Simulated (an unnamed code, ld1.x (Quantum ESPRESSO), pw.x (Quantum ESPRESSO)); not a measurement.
## Equation-of-state test of one TM potential (zirconium (Zr))

- Element: Zr
- Generator: ld1.x (Quantum ESPRESSO) 7.5
- Type: norm-conserving Troullier–Martins (Kleinman–Bylander form)
- Functional: PBE
- Relativity: scalar-relativistic
- Frozen core: [Kr]
- Valence charge: 4
- Reference configuration: 4d2 5s2 5p0
- Partial waves: 5p (bound, empty): rc 3.25 bohr; 4d (bound): rc 1.50 bohr; 5s (bound): rc 3.00 bohr
- Local potential: the s channel
- Core correction: none

Atomic tests: cutoffs needed: 35 Ry and 45 Ry (the cutoffs (Ry, on a coarse ladder) from which the occupation-weighted sum of valence levels, in a spherical-Bessel basis at the reference potential, stays within 10 and 1 mRy of its value at 400 Ry); ghost test: no extra level below or beside the all-electron valence levels (p, d, s, f tested) (spherical-Bessel basis up to 400 Ry, 20 bohr box); largest excitation error: +315 meV (all-electron minus pseudo) for 4d1 5s0 5p0, out of 7 test configurations.

Crystal test: sc Zr in pw.x 7.5, no spin, 11³ k-points, Fermi–Dirac smearing 0.01 Ry, cutoffs 55/220 Ry. The reference is all-electron LAPW (unnamed code) with the same functional, mesh and smearing; V0 and B0 come from Birch–Murnaghan fits to the pressures at five volumes. Errors are pseudo minus all-electron; Δ is the rms difference of the E(V) curves that follow from these fits, minima aligned, over ±6 % about the mean V0. Mesh and smearing are coarse, so the numbers serve the comparison and aren't converged zero-temperature values; the lattice is a test structure that the element need not adopt.

```
V (Å³/atom)  P all-electron (GPa)  P pseudo (GPa)
     23.789                  3.03            9.48
     24.415                  1.13            7.28
     25.041                 -0.56            5.29
     25.667                 -2.07            3.50
     26.293                 -3.42            1.86
```

All-electron: a0 = 2.917 Å (V0 = 24.83 Å³/atom), B0 = 65.9 GPa.

Pseudopotential: mean pressure error (GPa): +5.86. The pressure does not cross zero within the volumes sampled, so no fit is given. The largest radius (3.25 bohr) exceeds half the bond length (2.76 bohr), so the spheres overlap, which is one possible source of error among others. This is a poor potential for the solid.

**Question.** At the middle volume, how do free energy and pressure move when the wave cutoff is lowered (ecutrho kept at four times it)?

**Answer.**

```json
{"cutoff (Ry)": "25", "shift of F (meV/atom)": "+443.8", "shift of P (GPa)": "-8.27"}
{"cutoff (Ry)": "33", "shift of F (meV/atom)": "+102.1", "shift of P (GPa)": "-2.39"}
{"cutoff (Ry)": "44", "shift of F (meV/atom)": "+11.6", "shift of P (GPa)": "-0.36"}
```

The run at the middle volume (56 k-points, 9 iterations) took about 8.1 s on one core of a shared host (Neoverse-V1, 32 threads, 247 GiB, load 20).
